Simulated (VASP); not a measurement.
**MnSe2: single point with PBE+U**

Crystal: MnSe2.

```
Mn Se
1.0
     1.84394    1.06460    5.57491
    -1.84394    1.06460    5.57491
     0.00000   -2.12919    5.57491
Mn Se
1 2
Direct
  0.00000 0.00000 0.00000
  0.25200 0.25200 0.25200
  0.74800 0.74800 0.74800
```

The cell was built by a generator and needn't be a form met in nature.

```json
{"Program": "VASP 6.6.1", "Task": "single point", "Functional": "PBE", "Potentials or basis": "VASP PAW PBE potentials, release 64 (Mn_pv, Se)", "Cutoff": "520 eV", "k mesh": "6 × 6 × 6", "Occupations": "gaussian, width 0.05 eV", "Spin": "collinear spin, random start", "Starting moments": "[-2.12, 0.0, 0.0] μB", "Hubbard terms": "Mn d U = 5 eV", "Further INCAR settings": "ALGO = Normal; EDIFF = 1e-06; NBANDS = 24"}
```

```
Pressure                                              : 4.9 GPa
Largest force                                         : 0.570 eV/Å
Band gap on the k mesh                                : none (metal or under the smearing width)
Net moment                                            : -3.17 μB per cell
Site moments                                          : Mn -4.09; Se +0.38 μB
Valence electrons inside the program's atomic spheres : Mn 11.46; Se 3.82
```

Forces on the atoms (eV/Å):
```
Mn   0.000  0.000  0.000
Se   0.000  0.000 -0.570
Se   0.000  0.000  0.570
```

Stress tensor (GPa, compression positive):
```
4.73 0.00 0.00
0.00 4.73 0.00
0.00 0.00 5.32
```

Levels at points of the mesh, in eV from the Fermi level:
Spin up:
```
           k point  band 7  band 8  band 9  band 10  band 11  band 12  band 13  band 14  band 15  band 16
(0.00, 0.00, 0.00)   -1.95   -1.95    0.06     0.06     0.72     2.76     2.76     3.37     4.14     4.14
(0.50, 0.00, 0.00)   -3.84   -2.50   -2.18    -1.89    -1.66     2.55     3.30     3.43     4.20     4.21
(0.50, 0.50, 0.00)   -4.49   -2.07   -1.49    -1.23    -0.93     2.05     3.44     3.45     4.48     4.51
(0.50, 0.50, 0.50)   -2.03   -1.81   -1.81    -0.26    -0.26     2.74     2.74     3.09     4.38     4.38
```
Spin down:
```
           k point  band 11  band 12  band 13  band 14  band 15  band 16  band 17  band 18
(0.00, 0.00, 0.00)    -3.35     0.45     0.45     1.16     1.16     1.25     4.89     5.29
(0.50, 0.00, 0.00)    -3.64    -3.29    -1.87    -1.42    -0.08     0.74     5.44     5.95
(0.50, 0.50, 0.00)    -4.10    -3.74    -1.81    -0.89     1.45     1.54     4.04     5.78
(0.50, 0.50, 0.50)    -1.91    -1.59     0.13     0.13     1.41     1.41     5.58     6.48
```

Eigenvalues of the final occupation matrices:
```tsv
site	spin	trace	eigenvalues
site 1 d	1	0.45	0.03 0.03 0.03 0.18 0.18
site 1 d	2	4.46	0.83 0.83 0.93 0.93 0.93
```

It took 3.3 min on 1 thread of AMD EPYC 9R45 96-Core Processor (Zen 5), with other jobs on the host, peak memory 0.41 GiB.

Caveat: a cell with one magnetic atom can't hold antiferromagnetic order, which such compounds often take. The state reached can hang on the start; a lower one may exist.
